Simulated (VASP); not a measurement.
# TiAl: self-consistent run

TiAl, P4mm (no. 99), 2 atoms in the cell. PBEsol; PAW potentials Ti_sv, Al (PBE set).

The cell is changed on purpose: last atom moved by 0.04 Å along z, cell strained by -1.0% along z.

What the run is for: forces.

## Input

INCAR:
```
  ADDGRID = F
  ALGO = Normal
  EDIFF = 1E-8
  ENCUT = 720
  GGA = PS
  GGA_COMPAT = F
  ISIF = 2
  ISMEAR = 1
  LASPH = T
  LCHARG = F
  LREAL = F
  LWAVE = F
  NBANDS = 28
  NELM = 120
  PREC = Accurate
  SIGMA = 0.05
```

KPOINTS:
```
Automatic mesh
0
Gamma
  16 16 16
  0 0 0
```

POSCAR:
```
TiAl
1.0
    3.1790640000      0.0000000000      0.0000000000
    0.0000000000      3.1790640000      0.0000000000
    0.0000000000      0.0000000000      3.1472733600
Ti Al
1 1
Direct
    0.0000000000      0.0000000000      0.0000000000
    0.5000000000      0.5000000000      0.5125823200
```

Commands:
```
cat potpaw_PBE.64/Ti_sv/POTCAR potpaw_PBE.64/Al/POTCAR > POTCAR
mpirun -np 1 vasp_std > vasp.out
```

## Result

- Pressure (GPa): -1.26
- Gap on the mesh (eV): 0.000
- Fermi level (eV): 8.776

The largest force is 0.253 eV/A.

VASP 6.6.1 took 881 s on 1 core (Intel Xeon Platinum 8259CL @ 2.50GHz (Skylake/Cascade Lake)), a shared host.
